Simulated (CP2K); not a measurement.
# How the settings of CP2K move a run on HgS

Simulated with CP2K 2026.2. This is a test of settings. The cell was built from a prototype and was relaxed with r2SCAN in plane waves (unnamed code). Not every such cell is a known phase. All runs are without spin polarisation.

Space group F-43m (No. 216), cubic; a = 5.930 Å in the conventional setting, 26.07 Å³ an atom. Around Hg lie 4 S at 2.57 Å; around S lie 4 Hg at 2.57 Å.

The base run uses PBE in the DZVP-MOLOPT-SR basis.

```
&GLOBAL
 PROJECT run
 RUN_TYPE ENERGY_FORCE
 PRINT_LEVEL LOW
&END GLOBAL
&FORCE_EVAL
 METHOD QS
 STRESS_TENSOR ANALYTICAL
 &DFT
  BASIS_SET_FILE_NAME BASIS_MOLOPT
  POTENTIAL_FILE_NAME GTH_POTENTIALS
  &QS
   EXTRAPOLATION USE_GUESS
  &END QS
  &MGRID
   CUTOFF 350
   REL_CUTOFF 50
  &END MGRID
  &XC
   &XC_FUNCTIONAL PBE
   &END XC_FUNCTIONAL
  &END XC
  &KPOINTS
   SCHEME MONKHORST-PACK 5 5 5
   SYMMETRY F
   FULL_GRID F
  &END KPOINTS
  &SCF
   ADDED_MOS 8
   EPS_SCF 1e-6
   MAX_SCF 80
   &DIAGONALIZATION
   &END DIAGONALIZATION
   &MIXING
    METHOD BROYDEN_MIXING
    ALPHA 0.3
   &END MIXING
   &SMEAR
    METHOD FERMI_DIRAC
    ELECTRONIC_TEMPERATURE [K] 232
   &END SMEAR
   &PRINT
    &ITERATION_INFO
    &END ITERATION_INFO
   &END PRINT
  &END SCF
  &PRINT
   &BAND_STRUCTURE
    FILE_NAME bands.bs
    ADDED_MOS 6
    &KPOINT_SET
     UNITS B_VECTOR
     SPECIAL_POINT 0.00000000 0.00000000 0.00000000
     NPOINTS 0
    &END KPOINT_SET
    &KPOINT_SET
     UNITS B_VECTOR
     SPECIAL_POINT -0.50000000 -0.50000000 0.00000000
     NPOINTS 0
    &END KPOINT_SET
    &KPOINT_SET
     UNITS B_VECTOR
     SPECIAL_POINT -0.37500000 -0.37500000 0.25000000
     NPOINTS 0
    &END KPOINT_SET
    &KPOINT_SET
     UNITS B_VECTOR
     SPECIAL_POINT -0.37500000 0.00000000 0.37500000
     NPOINTS 0
    &END KPOINT_SET
    &KPOINT_SET
     UNITS B_VECTOR
     SPECIAL_POINT 0.00000000 0.00000000 0.50000000
     NPOINTS 0
    &END KPOINT_SET
    &KPOINT_SET
     UNITS B_VECTOR
     SPECIAL_POINT -0.50000000 -0.25000000 0.25000000
     NPOINTS 0
    &END KPOINT_SET
   &END BAND_STRUCTURE
  &END PRINT
 &END DFT
 &SUBSYS
  &CELL
   A 4.19340668 0.00000000 0.00000000
   B 2.09670334 3.63159672 0.00000000
   C 2.09670334 1.21053224 3.42390222
  &END CELL
  &COORD
   SCALED
   Hg -0.00000000 0.00000000 0.00000000
   S 0.25000000 0.25000000 0.25000000
  &END COORD
  &KIND Hg
   BASIS_SET DZVP-MOLOPT-SR-GTH
   POTENTIAL GTH-PBE
  &END KIND
  &KIND S
   BASIS_SET DZVP-MOLOPT-SR-GTH
   POTENTIAL GTH-PBE
  &END KIND
 &END SUBSYS
 &PRINT
  &STRESS_TENSOR
  &END STRESS_TENSOR
  &FORCES
  &END FORCES
 &END PRINT
&END FORCE_EVAL
```

Command: `cp2k.psmp -i run.inp`. It took 8.3 s on 2 threads of Arm Neoverse V1, on a shared host, peak memory 0.23 GiB.

It converged with no gap at the points read and a pressure of 2.52 GPa (positive in compression). Pressures on CP2K's grid carry noise of some tenths of a GPa.

Each further run moved one setting: XC_FUNCTIONAL (functional, with the PBE potentials kept); KPOINTS (Monkhorst-Pack mesh); ELECTRONIC_TEMPERATURE (smearing temperature in K); ALPHA (mixing weight); EPS_SCF (SCF threshold). Changes are from the base run, which isn't itself converged in every setting; energies of another Hamiltonian, functional, basis or charge aren't compared, and those at a high electronic temperature are mostly its entropy term. CP2K's gap is over the listed points.

```
                         setting  how it ended  gap change (eV)  energy change (meV/atom)  pressure change (GPa)  time (s)
            XC_FUNCTIONAL = BLYP     converged             0.00                         –                   3.92       7.8
                 KPOINTS = 7x7x7     converged             0.00                      -6.5                  -0.08        12
   ELECTRONIC_TEMPERATURE = 3000     converged             0.00                      -7.8                   0.08       7.9
                 KPOINTS = 3x3x3     converged             0.00                      89.2                   0.89       6.5
                    ALPHA = 0.05     converged             0.00                       0.0                   0.00        10
EPS_SCF = 1e-2 (poor on purpose)     converged             0.00                       0.0                   0.01       4.9
```

ALPHA = 0.05 changes nothing that matters here. EPS_SCF = 1e-2 changes nothing that matters here.

Spin-orbit coupling is left out; in compounds of Pb, Bi, Tl or Hg it can lower a gap by up to about 1 eV, split its edges or invert the bands.
